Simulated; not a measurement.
## Calculated with an electronic-structure code: FeAgS2, settings compared

Launch command:

```bash
dft run input.yaml --threads 1 --pin off --max-ram 2560MiB --backend cpu --events-out ev --progress --plain --runs-dir out
```

Input:

```yaml
crystal:
  lattice:
    - [0.0, 5.549784, 0.0]
    - [5.549784, 0.0, 0.0]
    - [2.774892, 2.774892, -5.468198]
  atoms:
    - { symbol: Ag, position: [0.0, 0.0, 0.0] }
    - { symbol: Ag, position: [0.75, 0.25, 0.5] }
    - { symbol: Fe, position: [0.5, 0.5, 0.0] }
    - { symbol: Fe, position: [0.25, 0.75, 0.5] }
    - { symbol: S, position: [0.375, 0.3824, 0.75] }
    - { symbol: S, position: [0.6176, 0.125, 0.25] }
    - { symbol: S, position: [0.875, 0.8676, 0.75] }
    - { symbol: S, position: [0.1324, 0.625, 0.25] }
  symmetry: { tolerance: 0.0003 }
kpoints:
  mp_grid: { grid: [4, 4, 4], shift: [0, 0, 0] }
magnetization:
  spin_polarized: false
scf:
  occupations: { method: gaussian, width: 0.2784 }
hamiltonian:
  pseudopotentials: { kind: paw }
  xc: pbe
basis:
  ecutwfc: 420
output:
  forces: true
  stress: true
  eigenvalues: true
```

Origin of the cell: a known structure type with other elements, at an estimated volume, so it need not be a known compound.

Output of this run (shortened):

```
SCF iter   1: F=—  HF=-27749.598521 eV  Δρ=5.67e-3  dr2=2.26e-2
SCF iter   2: F=—  HF=-27749.606184 eV  Δρ=6.24e-3  dr2=1.86e-2  defer=1
SCF iter   3: F=—  HF=-27749.600653 eV  Δρ=1.67e-3  dr2=3.40e-3  defer=1
SCF iter   4: F=—  HF=-27749.600423 eV  Δρ=5.18e-4  dr2=5.34e-4  defer=1
SCF iter   5: F=—  HF=-27749.600427 eV  Δρ=7.81e-5  dr2=1.41e-5  defer=1
SCF iter   6: F=—  HF=-27749.600395 eV  Δρ=4.51e-5  dr2=2.99e-6  defer=1
SCF iter   7: F=—  HF=-27749.600396 eV  Δρ=1.56e-5  dr2=4.32e-7  defer=1
SCF iter   8: F=-27749.600396 eV  HF=-27749.600396 eV  Δρ=3.88e-6  dr2=2.35e-8
SCF 1 converged in 8 iterations: F = -27749.600396 eV  dr2 = 2.35e-8
SCF converged after 8 iterations
Free energy (F): -27749.600396 eV
Harris-Foulkes:  -27749.600396 eV  (|F-HF|=1.34e-8)
Internal energy: -27749.209135 eV  (E = F + TS)
E sigma→0 (E₀):  -27749.404766 eV
Entropy (-TS):   -0.391260 eV (-48.908 meV/atom)
Fermi energy:    8.009539 eV
--- Per-component energies (eV) ---
  E_band       = -1532.809306
  E_kinetic    = 2168.063758
  E_local      = -13370.229325  (includes V_loc(G=0)·N_el)
  E_nonlocal   = 718.039707
  E_hartree    = 5752.591800
  E_xc         = -984.749246
  E_vxc        = -1110.873634  (∫ρ·V_xc dr)
  E_paw        = -12939.083506  (= ΣΔE_a)
  E_vpaw       = -1442.982847  (= ΣTr[D̂ρ^β])
  E_aug_tail   = 0.002383  (compensation charges beyond the density's cutoff)
  E_ewald      = -9093.844706
  E_smearing   = -0.391260  (= −TS)
  Σ components = -27749.600396   (vs F -27749.600396, Δ=0.00e0)
--- Forces (eV/Å), atoms counted from 1 ---
  atom   1  Ag    -0.000000     0.000000     0.000000
  atom   2  Ag    -0.000000     0.000000     0.000000
  atom   3  Fe    -0.000000     0.000000     0.000000
  atom   4  Fe    -0.000000     0.000000    -0.000000
  atom   5  S      2.587054     0.000000    -0.000000
  atom   6  S     -0.000000    -2.587054     0.000000
  atom   7  S     -2.587054    -0.000000     0.000000
  atom   8  S     -0.000000     2.587054     0.000000
  max |Σ_I F_I| component: 4.44e-16 eV/Å
--- Stress (GPa, compression-positive) ---
       -6.317511      -0.000000       0.000000
       -0.000000      -6.317511       0.000000
        0.000000       0.000000      -6.353653
  P = ⅓ Tr σ = -6.3296 GPa (-63.296 kbar)
```

The same input was run again with these changes:

1. `scf.occupations.method` gaussian → methfessel_paxton; `scf.occupations.width` 0.2784 → 0.025; `scf.lower_state_search` default → standard
2. `hamiltonian.dispersion` default → d3bj
3. `kpoints.mp_grid.grid` [4, 4, 4] → [3, 3, 3]; `accuracy` default → high
4. `kpoints.mp_grid.grid` [4, 4, 4] → [2, 2, 2]

```
 run        end  SCF iterations  P (GPa)  max force component (eV/Å)  moment (μB)  ΔE(σ→0) (meV/atom)
base  converged               8    -6.33                       2.587            –                   0
   1  converged               7    -6.64                       2.623            –               -1.32
   2  converged               8    -9.23                       2.590            –                   –
   3  converged              11    -6.21                       2.585            –                5.35
   4  converged               8    -6.48                       2.593            –              -10.83
```

Energies are compared only where functional, datasets, charge and starting cell are the same.

Not properties of the system: run 3 (too coarse or loose: `kpoints.mp_grid.grid` = [3, 3, 3]), run 4 (too coarse or loose: `kpoints.mp_grid.grid` = [2, 2, 2]).

Caveats of the base run: no spin polarisation, so a magnetic state may lie lower; the k mesh is coarse if the cell is a metal; wide smearing.

Time of the base run: 8.4 s on 1 thread of Arm Neoverse V2, with other jobs on the host, peak memory 0.42 GiB, from the program's own first density.
